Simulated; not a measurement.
**SrPd₃O₄: ¹⁰⁵Pd nuclear quadrupole resonance**

Cell: a diffraction structure from the COD, ions relaxed with PBE at fixed cell.

Space group Pm-3n (No. 223); a = 5.8260 Å.

```
site  Wyckoff  site symmetry       x       y       z
  Sr       2a           m-3.  0.0000  0.0000  0.0000
  Pd       6c          -4m.2  0.2500  0.0000  0.5000
   O       8e            .32  0.2500  0.2500  0.2500
```

One atom of each set is listed.

Method: Kohn–Sham DFT, r2SCAN, plane waves and PAW (field gradients read without the response of the frozen cores, which leaves them typically 4 to 6 % off), scalar-relativistic, 500 eV cutoff, Γ-centred 6×6×6 k-points, Fermi–Dirac smearing 0.05 eV.

¹⁰⁵Pd: I = 5/2, Q = 660.0 mb (year-2017 value). Static lattice, zero field.

**Question.** The simulated lines lie at 18.7, 37.4 MHz. What are |C_Q|, η and |V_zz| at Pd?

**Answer.** For I = 5/2 and η = 0 the lines are 3|C_Q|/20 and twice that; η pulls their ratio below 2. Here |C_Q| = 125 MHz, η = 0.00 and |V_zz| = 7.81 × 10²¹ V/m². The calculation gives V_zz negative; the lines don't show the sign. The site has 4 O at 2.06 Å.

An axis of threefold or higher order runs through Pd, so V_zz lies along it and η is zero.

With no gap above 0.1 eV, as in a metal, the gradients can converge slowly in k. Without spin–orbit coupling (the program notes it for Pd) the gradients can shift by some per cent, and by up to a factor of two, as the program warns. Semilocal functionals make gaps too small and can close them, so the real compound need not be a metal.

Time and hardware: the run behind this (16 atoms in its input) took 22 s of wall time on one thread of AMD EPYC 9R45 (Zen 5), with a peak memory of 1 GiB. Command: `dft run input.yaml --threads 1 --pin off --max-ram 3072MiB --backend cpu --events-out ev --progress --plain --runs-dir out`. The host was shared, so the time is rough. The program was a development build.
